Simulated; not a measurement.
**Structures of Y3Mo: which is lowest?**

Plane-wave DFT with scalar-relativistic PAW potentials, cutoff 420 eV, Γ-centred meshes chosen by cell and gap, Gaussian smearing with energies taken to zero width. Every cell was relaxed (cell and atoms) in a run of its own, within the symmetry of its start. Functional: PBE.

Relaxed structures (starts from databases or built by putting these elements on another compound's sites):
A. Fm-3m, 4 atoms in the computed cell, a = 7.421 Å; sites (symmetry × multiplicity) Y -43m × 8 + m-3m × 4, Mo m-3m × 4; start: built
B. Pm-3n, 8 atoms in the computed cell, a = 5.951 Å; sites (symmetry × multiplicity) Y -4m.2 × 6, Mo m-3. × 2; start: built
C. Pm-3m, 4 atoms in the computed cell, a = 5.455 Å; sites (symmetry × multiplicity) Y 4/mm.m × 3, Mo m-3m × 1; start: built

Task: Rank them by energy. Could pressure change the order?

Result:
```csv
structure,group,E − E(lowest) (meV/atom),V (Å³/atom),gap on mesh (eV)
A,Fm-3m,0.0,25.55,0.00
B,Pm-3n,132,26.34,0.00
C,Pm-3m,422,40.58,0.00
```

A is lowest, 132 meV/atom under B. The lowest is also the densest of these, so pressure wouldn't bring one of the others in at first order. Other structures may lie lower than all of these, and vibrations aren't counted.

Cost: 3 timed runs behind this (PBE cell relaxation; inputs of 4 to 8 atoms) took 25 to 31 s of wall time each, on one thread of Arm Neoverse V2. Launch command: `dft run input.yaml --threads 1 --pin off --max-ram 2560MiB --backend cpu --events-out ev --progress --plain --runs-dir out`. The hosts were shared with other jobs. The program was a development build.
